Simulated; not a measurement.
Elements on the sites of an ideal wurtzite lattice, at a guessed lattice constant:

```yaml
crystal:
  lattice:
    - [5.45014, 3.14664, 0.00000]
    - [0.00000, 6.29328, 5.88615]
    - [5.45014, -3.14664, 5.88615]
  atoms:
    - { symbol: Be, position: [0.16667, 0.50000, 0.50000] }
    - { symbol: Be, position: [0.16667, 0.83333, 0.16667] }
    - { symbol: Be, position: [0.66667, 0.66667, 0.33333] }
    - { symbol: Be, position: [0.66667, 0.00000, 0.00000] }
    - { symbol: Be, position: [0.08333, 0.25000, 0.25000] }
    - { symbol: Mg, position: [0.66667, 0.33333, 0.66667] }
    - { symbol: Mg, position: [0.08333, 0.58333, 0.91667] }
    - { symbol: Mg, position: [0.58333, 0.41667, 0.08333] }
    - { symbol: Mg, position: [0.58333, 0.75000, 0.75000] }
    - { symbol: S, position: [0.97767, 0.35567, 0.02233] }
    - { symbol: S, position: [0.97767, 0.68900, 0.68900] }
    - { symbol: S, position: [0.97767, 0.02233, 0.35567] }
    - { symbol: S, position: [0.47767, 0.52233, 0.85567] }
    - { symbol: S, position: [0.47767, 0.85567, 0.52233] }
    - { symbol: S, position: [0.47767, 0.18900, 0.18900] }
    - { symbol: S, position: [0.89433, 0.43900, 0.43900] }
    - { symbol: S, position: [0.89433, 0.77233, 0.10567] }
    - { symbol: S, position: [0.89433, 0.10567, 0.77233] }
    - { symbol: S, position: [0.39433, 0.60567, 0.27233] }
    - { symbol: S, position: [0.39433, 0.93900, 0.93900] }
    - { symbol: S, position: [0.39433, 0.27233, 0.60567] }
    - { symbol: Zn, position: [0.16667, 0.16667, 0.83333] }
    - { symbol: Zn, position: [0.08333, 0.91667, 0.58333] }
    - { symbol: Zn, position: [0.58333, 0.08333, 0.41667] }
```

Cell and atoms were relaxed without symmetry on coarser meshes and computed once more. Level of theory: DFT PBE, scalar-relativistic, plane waves, PAW.

Plane waves to 420 eV, a k mesh through Γ of 4×3×3 on the computed 24-atom cell and Gaussian smearing (0.02 eV); no spin polarisation.

The relaxation ran on 2×2×2 (shifted) and then 3×2×2 k points with a smearing of 0.1 eV, from sites shaken by 0.02 Å.

Task: What does the relaxation give?

Result: A volume of 18.52 Å³/atom and a gap on the mesh of 3.34 eV. It lies 1.07 eV/atom below the elements' standard states (static lattices, no corrections for gases). The atoms leave their sites by 0.19 Å (root mean square) and 0.31 Å at most, and the cell stretches by up to 1.5 % at fixed volume.

```
Be Mg S Zn
1.0
     5.56662    3.21353    0.03389
     0.01798    6.45931    6.13153
     5.64168   -3.28014    6.20216
Be Mg S Zn
5 4 12 3
Direct
  0.16668 0.50682 0.48660
  0.16120 0.84565 0.18211
  0.67354 0.67443 0.32900
  0.65650 0.99462 0.01795
  0.08799 0.25145 0.24733
  0.68095 0.32602 0.64913
  0.07332 0.59231 0.92451
  0.56764 0.41936 0.10124
  0.58309 0.75666 0.75098
  0.98740 0.34224 0.04182
  0.00412 0.67021 0.66606
  0.98565 0.03657 0.34395
  0.49118 0.51351 0.85259
  0.49498 0.84505 0.50395
  0.45858 0.17580 0.18199
  0.92173 0.45112 0.40585
  0.88388 0.79213 0.12609
  0.88191 0.07881 0.79495
  0.38163 0.62918 0.28747
  0.39681 0.93174 0.96936
  0.36143 0.28226 0.59245
  0.16048 0.16088 0.84463
  0.08702 0.91221 0.57763
  0.57836 0.08615 0.40759
```

An odd mesh misses points on the zone edge, so a gap read on it can be too wide.

Cost: 2 runs of about 2.6 core-minutes in all (earlier runs that led there not counted), on Intel Xeon 6975P-C (Granite Rapids) (shared hosts).